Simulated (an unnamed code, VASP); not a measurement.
**Al27N26 (V_N) in two plane-wave programs**

Aim: how closely do two programs agree when they are given the same cell, functional and k mesh? The cell is taken from a series of runs on this material, whose earlier steps may have relaxed, scaled, displaced or heated it; both programs get it as it stands.

Method: plane waves, with VASP 6.6.1 beside it; PBE, in the unnamed code.

## 1. The structure

The cell holds 53 atoms: 27 Al and 26 N. Its edges and angles: a = 9.339 Å, b = 9.339 Å, c = 9.339 Å, α = 60.0°, β = 60.0°, γ = 60.0°. It derives from AlN (AlN (F-43m)). Nearest the centre at fractional (0.417, 0.417, 0.417): Al14 at 1.97 Å, Al15 at 1.97 Å, Al23 at 1.98 Å, Al17 at 1.98 Å, N38 at 3.10 Å, N32 at 3.10 Å, N39 at 3.11 Å, N33 at 3.11 Å. The cell carries charge +1.

Structure file:

```cif
data_structure
_symmetry_space_group_name_H-M 'P 1'
_symmetry_Int_Tables_number 1
_cell_length_a 9.3391
_cell_length_b 9.3391
_cell_length_c 9.3391
_cell_angle_alpha 60.000
_cell_angle_beta 60.000
_cell_angle_gamma 60.000
_cell_volume 575.97
loop_
_atom_site_label
_atom_site_type_symbol
_atom_site_fract_x
_atom_site_fract_y
_atom_site_fract_z
_atom_site_occupancy
Al1 Al 0.00012 0.00034 0.99964 1
Al2 Al 0.00102 0.00125 0.33241 1
Al3 Al 0.00012 0.00033 0.66702 1
Al4 Al 0.00102 0.33312 0.00055 1
Al5 Al 0.00102 0.33311 0.33243 1
Al6 Al 0.99955 0.33287 0.66734 1
Al7 Al 0.00011 0.66771 0.99965 1
Al8 Al 0.99955 0.66804 0.33217 1
Al9 Al 0.99955 0.66805 0.66734 1
Al10 Al 0.33290 0.00124 0.00054 1
Al11 Al 0.33289 0.00124 0.33242 1
Al12 Al 0.33265 0.99977 0.66733 1
Al13 Al 0.33289 0.33311 0.00056 1
Al14 Al 0.33064 0.33086 0.33016 1
Al15 Al 0.33062 0.33085 0.67548 1
Al16 Al 0.33265 0.66804 0.99908 1
Al17 Al 0.33063 0.67617 0.33015 1
Al18 Al 0.33264 0.66804 0.66734 1
Al19 Al 0.66750 0.00033 0.99964 1
Al20 Al 0.66782 0.99977 0.33217 1
Al21 Al 0.66782 0.99977 0.66733 1
Al22 Al 0.66781 0.33286 0.99908 1
Al23 Al 0.67595 0.33085 0.33014 1
Al24 Al 0.66782 0.33285 0.66735 1
Al25 Al 0.66782 0.66804 0.99907 1
Al26 Al 0.66782 0.66803 0.33217 1
Al27 Al 0.66696 0.66717 0.66648 1
N28 N 0.08364 0.08386 0.08316 1
N29 N 0.08363 0.08385 0.41645 1
N30 N 0.08366 0.08388 0.74978 1
N31 N 0.08364 0.41714 0.08317 1
N32 N 0.08359 0.41767 0.41698 1
N33 N 0.08358 0.41767 0.74887 1
N34 N 0.08366 0.75048 0.08318 1
N35 N 0.08359 0.74957 0.41697 1
N36 N 0.08365 0.75048 0.74980 1
N37 N 0.41692 0.08385 0.08316 1
N38 N 0.41745 0.08381 0.41697 1
N39 N 0.41746 0.08381 0.74886 1
N40 N 0.41745 0.41767 0.08311 1
N41 N 0.41745 0.41767 0.74887 1
N42 N 0.41746 0.74957 0.08310 1
N43 N 0.41744 0.74956 0.41698 1
N44 N 0.41700 0.75050 0.74980 1
N45 N 0.75027 0.08387 0.08318 1
N46 N 0.74935 0.08381 0.41696 1
N47 N 0.75027 0.08386 0.74979 1
N48 N 0.74935 0.41767 0.08310 1
N49 N 0.74934 0.41766 0.41698 1
N50 N 0.75028 0.41721 0.74980 1
N51 N 0.75026 0.75047 0.08318 1
N52 N 0.75028 0.75049 0.41652 1
N53 N 0.75028 0.75050 0.74979 1
```

## 2. The unnamed code: single point, PBE

The unnamed code runs on its PAW soft_1 files.

A single point takes one fixed geometry, so differences don't come from the geometry; what else differs is listed under the comparison.

The input, input.yaml:

```yaml
crystal:
  lattice:
    - [0.0, 6.60374937, 6.60374937]
    - [6.60374937, 0.0, 6.60374937]
    - [6.60374937, 6.60374937, 0.0]
  atoms:
    - { symbol: Al, position: [0.00012052199, 0.00033691842, -0.00036486172] }
    - { symbol: "N", position: [0.08364480761, 0.0838623456, 0.08315821971] }
    - { symbol: Al, position: [0.00102487131, 0.00124700177, 0.33241143339] }
    - { symbol: "N", position: [0.08363487923, 0.08385344602, 0.4164528572] }
    - { symbol: Al, position: [0.00011822721, 0.00032967325, 0.66702152428] }
    - { symbol: "N", position: [0.08366367726, 0.08387648212, 0.74978300391] }
    - { symbol: Al, position: [0.00102019284, 0.33312047366, 0.00055033685] }
    - { symbol: "N", position: [0.08363674313, 0.41713757225, 0.08317245358] }
    - { symbol: Al, position: [0.00101855122, 0.33310913636, 0.33242825617] }
    - { symbol: "N", position: [0.08358922801, 0.417668447, 0.41697665472] }
    - { symbol: Al, position: [-0.00044604879, 0.33286527784, 0.66734156688] }
    - { symbol: "N", position: [0.08358335277, 0.41767478204, 0.74887092525] }
    - { symbol: Al, position: [0.00011353942, 0.66770588205, -0.00035189672] }
    - { symbol: "N", position: [0.0836588293, 0.75048135015, 0.08318344251] }
    - { symbol: Al, position: [-0.0004488154, 0.66803794223, 0.33216822942] }
    - { symbol: "N", position: [0.08358557205, 0.74957221075, 0.416969732] }
    - { symbol: Al, position: [-0.00044592243, 0.66804618615, 0.66733691205] }
    - { symbol: "N", position: [0.08365172633, 0.75047639323, 0.74979522474] }
    - { symbol: Al, position: [0.33289894578, 0.00124458638, 0.00054127728] }
    - { symbol: "N", position: [0.41692346486, 0.08385134297, 0.08316389423] }
    - { symbol: Al, position: [0.33289167222, 0.00124462276, 0.33241706717] }
    - { symbol: "N", position: [0.41745256027, 0.08381048202, 0.41696606029] }
    - { symbol: Al, position: [0.33265318706, -0.00022680628, 0.66733259611] }
    - { symbol: "N", position: [0.4174589643, 0.08380974538, 0.74886107623] }
    - { symbol: Al, position: [0.33289123551, 0.33310983673, 0.00055535576] }
    - { symbol: "N", position: [0.4174480225, 0.41767068882, 0.08310980519] }
    - { symbol: Al, position: [0.33063611661, 0.33085805016, 0.33015927581] }
    - { symbol: Al, position: [0.33061913923, 0.33084802483, 0.67548003046] }
    - { symbol: "N", position: [0.41744612308, 0.41766822728, 0.74887431188] }
    - { symbol: Al, position: [0.33264519555, 0.66803534203, -0.00092472012] }
    - { symbol: "N", position: [0.41745733625, 0.74956760988, 0.08310220794] }
    - { symbol: Al, position: [0.3306256444, 0.67617030559, 0.33014589991] }
    - { symbol: "N", position: [0.41744417791, 0.74956290296, 0.41697507211] }
    - { symbol: Al, position: [0.332639294, 0.66803724529, 0.66734174629] }
    - { symbol: "N", position: [0.41699788807, 0.75049759621, 0.74979835066] }
    - { symbol: Al, position: [0.66749616219, 0.00032522818, -0.00035859545] }
    - { symbol: "N", position: [0.75026878319, 0.08386912686, 0.08317607152] }
    - { symbol: Al, position: [0.66781608415, -0.00023046708, 0.33216697892] }
    - { symbol: "N", position: [0.74934724725, 0.08381197007, 0.41696473527] }
    - { symbol: Al, position: [0.66782318273, -0.0002281986, 0.66733473408] }
    - { symbol: "N", position: [0.75026585479, 0.08386325991, 0.74978853108] }
    - { symbol: Al, position: [0.66781469161, 0.33285783205, -0.00092390401] }
    - { symbol: "N", position: [0.74934665033, 0.4176725132, 0.08310307618] }
    - { symbol: Al, position: [0.67594646895, 0.33085211715, 0.33014087487] }
    - { symbol: "N", position: [0.74933766623, 0.41766103686, 0.41697915926] }
    - { symbol: Al, position: [0.66781557317, 0.33285004736, 0.66734756245] }
    - { symbol: "N", position: [0.75027716649, 0.41721425107, 0.74979799962] }
    - { symbol: Al, position: [0.66782418156, 0.66803849373, -0.00093213287] }
    - { symbol: "N", position: [0.75026323771, 0.75047063917, 0.08318363534] }
    - { symbol: Al, position: [0.66781557328, 0.66802953788, 0.33216929497] }
    - { symbol: "N", position: [0.7502771113, 0.75049294665, 0.41652139347] }
    - { symbol: Al, position: [0.66695634218, 0.66716972982, 0.66648295905] }
    - { symbol: "N", position: [0.75027801572, 0.75049712514, 0.74979153084] }
  host:
    repeats: [3, 3, 3]
    atoms:
      - { symbol: Al, position: [0.0, 0.0, 0.0] }
      - { symbol: "N", position: [0.25, 0.25, 0.25] }
total_charge: 1
basis:
  ecutwfc: 420
  xc_grid: 2
hamiltonian:
  xc: pbe
  pseudopotentials: { kind: paw, paw: { folder: soft_1 } }
kpoints:
  mp_grid: { grid: [1, 1, 1] }
scf:
  occupations: { method: fermi_dirac, width: 0.01 }
  max_iter: 60
  n_extra_bands: 116
output:
  optics:
    e_range: [0.0, 8.0]
    de: 0.025
    sigma: 0.1
    kdotp_interpolation: "off"
    nscf_kmesh: { grid: [2, 2, 2] }
checkpoint:
  read: "../qp1.relax_smeared.run"
```

Launch:

```sh
$ dft run input.yaml --threads 4 --pin off --max-ram 7536MiB --backend cpu --events-out ev --progress --plain --runs-dir out
```

Numbers of over 12 decimals in the logs are rounded to 6 here.

The log of the run:

```text
Warning: at least one further symmetry operation maps every atom of the structure, as the run holds it, onto an atom to within 1.54e-5 (fractional), and is not used: to satisfy it, and what else the atoms miss by up to 2.00e-5, twice crystal.symmetry.tolerance (1.0e-5), an atom would have to move by the tolerance or more, and atoms are only ever moved by less. The run uses 1 unitary operations. The run imposes no operation that its atoms and lattice do not hold. Figures that only the operations left out would make equal are not made equal, and some can differ by far more than the structure misses those operations by: [rest of the remark cut]
scf.n_extra_bands = 116 over 105 filled bands (N_el = 210.0): the run solves 221 bands
Engine: dft, aarch64-unknown-linux-gnu
Pseudopotentials: kind: paw
Pseudopotential: Al, paw, valence charge 3, recommended cutoff 420 eV (normal), soft_1/Al.paw
Pseudopotential: N, paw, valence charge 5, recommended cutoff 420 eV (normal), soft_1/N.paw
Functional definition: PBE
  parameter kappa = 0.804
  parameter beta = 0.066725
  exchange = pbe_x(kappa = kappa, mu = beta*pi^2/3)
  correlation = pbe_c(beta = beta)
Crystal: 53 atoms, lattice volume = 575.972 Å³
Basis set: ecut = 420 eV, 11191 PW (Γ), exchange–correlation on 128×128×128 points (8 copies of the dense FFT grid, shifted against one another)
Bands: 221, of which v1, the nominal top of the filled ones, is band 105 counted from 1 (104 counted from 0)
Symmetry: 1 space group operations
Space group: P1 (ITA 1), of the structure as read, at distance tolerance 8.3e-5 Å
k-points: 1
Non-local potential: Al, projectors of the file, l = 0: 2, l = 1: 2, l = 2: 1
Non-local potential: N, projectors of the file, l = 0: 2, l = 1: 2, l = 2: 1
PAW form: soft (Blöchl's): semilocal exchange-correlation on the pseudo side does not see the compensation charge
PAW one-centre angular grid: Al, 110 points (default); XC on 64 Gauss nodes
PAW one-centre angular grid: N, 110 points (default); XC on 64 Gauss nodes
Initial density: read from a saved state, or passed on in memory by an earlier SCF of this step, an earlier step, the calling program or the single point that the run made first
Initial wavefunctions: those read from a saved state, or passed on in memory by an earlier step or the calling program
Functional: x = pbe(κ = 0.804, μ = 0.219515), c = pbe(β = 0.066725)
iter 1 solved again at ethr=4.57e-12 eV; its pass at ethr=3.10e-3 eV (dr2=9.60e-9 eV) is discarded
SCF iter   1: F=—  HF=-24570.369254 eV  |F-HF|=—  |Δ(HF+E_count)|=         —  Δρ=1.45e-6  dr2=9.49e-9  ethr=4.57e-12  ⟨swp⟩=23.0  Hψ=2484  notcnv=0  defer=2
preconditioner: auto → Resta (q_TF=auto, 2.306 Å⁻¹)  ε∞=3.1  [insulator: Δε(μ)=4.171 eV  Ē_g=15.368 eV  σ=0.010 eV  W_gap=1.00  n_scr=112 (ndim 8)  ℏωp=22.4 eV  f_vac=0.000  D(μ)=0.00/eV (n_scr^D=0)  ε∞_Penn≈3.1]
SCF iter   2: F=—  HF=-24570.369254 eV  |F-HF|=—  |Δ(HF+E_count)|=  6.88e-10  Δρ=7.96e-7  dr2=2.95e-9  ethr=4.52e-12  ⟨swp⟩=1.0  Hψ=255  notcnv=0  defer=2
SCF iter   3: F=—  HF=-24570.369254 eV  |F-HF|=—  |Δ(HF+E_count)|=  4.37e-10  Δρ=8.53e-8  dr2=8.39e-11  ethr=1.40e-12  ⟨swp⟩=3.0  Hψ=188  notcnv=0  defer=2
iter 4 did not close the SCF: its close was put off for the readings that it lacked (scf_convergence_deferred on its scf_iter line)
SCF iter   4: F=-24570.369254 eV  HF=-24570.369254 eV  |F-HF|=1.09e-11  |Δ(HF+E_count)|=    0.00e0  Δρ=2.44e-8  dr2=7.82e-12  ethr=1.00e-12  ⟨swp⟩=1.0  Hψ=109  notcnv=0  defer=2
iter 5 did not close the SCF: its close was put off for the readings that it lacked (scf_convergence_deferred on its scf_iter line)
SCF iter   5: F=-24570.369254 eV  HF=-24570.369254 eV  |F-HF|=3.64e-12  |Δ(HF+E_count)|=  3.64e-12  Δρ=5.96e-9  dr2=3.66e-13  ethr=1.00e-12  ⟨swp⟩=1.0  Hψ=109  notcnv=0  defer=2
iter 6 did not close the SCF: its close was put off for the readings that it lacked (scf_convergence_deferred on its scf_iter line)
SCF iter   6: F=-24570.369254 eV  HF=-24570.369254 eV  |F-HF|=3.64e-12  |Δ(HF+E_count)|=  3.64e-12  Δρ=1.50e-9  dr2=1.59e-14  ethr=1.00e-12  ⟨swp⟩=1.0  Hψ=109  notcnv=0  defer=2
iter 7 did not close the SCF: its close was put off for the readings that it lacked (scf_convergence_deferred on its scf_iter line)
SCF iter   7: F=-24570.369254 eV  HF=-24570.369254 eV  |F-HF|=0.00e0  |Δ(HF+E_count)|=    0.00e0  Δρ=4.63e-10  dr2=1.19e-15  ethr=1.00e-12  ⟨swp⟩=1.0  Hψ=109  notcnv=0  defer=2
SCF iter   8: F=-24570.369254 eV  HF=-24570.369254 eV  |F-HF|=0.00e0  |Δ(HF+E_count)|=    0.00e0  Δρ=8.38e-11  dr2=4.60e-17  ethr=1.00e-12  ⟨swp⟩=18.0  Hψ=981  notcnv=0
SCF 1 converged in 8 iterations: F = -24570.369254 eV  dr2 = 4.60e-17
  greatest PAW one-centre occupation: 0.785 electrons in one spin orbital (limit 2), on the N atom at site 42 (counted from 0), in its partial waves of l = 0
NSCF: frozen V_eff on 8 k-points
NSCF: frozen V_eff on 1 k-points
[...]
SCF converged after 8 iterations
Free energy (F): -24570.369254 eV
Harris-Foulkes:  -24570.369254 eV  (|F-HF|=0.00e0)
Internal energy: -24570.369254 eV  (E = F + TS)
E sigma→0 (E₀):  -24570.369254 eV
Fermi energy:    8.765685 eV
--- Per-component energies (eV) ---
  E_band       = 359.453076
  E_kinetic    = 4072.964406
  E_local      = -5777.296695  (includes V_loc(G=0)·N_el)
  E_nonlocal   = 1158.566527
  E_hartree    = 2160.155366
  E_xc         = -2595.656370
  E_vxc        = -2788.291560  (∫ρ·V_xc dr)
  E_paw        = -16010.913430  (= ΣΔE_a)
  E_vpaw       = -626.822460  (= ΣTr[D̂ρ^β])
  E_aug_tail   = 0.022125  (compensation charges beyond the density's cutoff)
  E_ewald      = -7578.211182
  E_smearing   = -0.000000  (= −TS)
  E_closure    = 0.000000  (closes the sum)
  E_deformation_potential = 16.623354  (in the stress; not in F)
  Σ components = -24570.369254   (vs F -24570.369254, Δ=0.00e0)
--- Band table (eV) ---
  k-point 0: bands = [... 101 lower, 6.5101, 6.6751, 6.6751, 6.6751, 10.8458, 10.8863, 10.8865, 10.8866, ... 112 higher]
```

Run time: 67 s. Hardware: 4 threads of Arm Neoverse V1, shared host; peak memory 2.6 GiB.

[end of part 1 of 2]

[Lines on the potential files, build, host, timing and source positions are cut from VASP's logs without a mark.]

[Logs are printed without paths, hosts, clocks, repeated set-up lines and the standing remarks that a program may print on its own settings, such as how far it seeks lower states.]

[Hosts, paths, dates, database ids (printed as entryN), source tags and the programs' standing remarks are cut or masked in the printed files.]

[VASP runs that did not converge can be left out without a line of their own.]
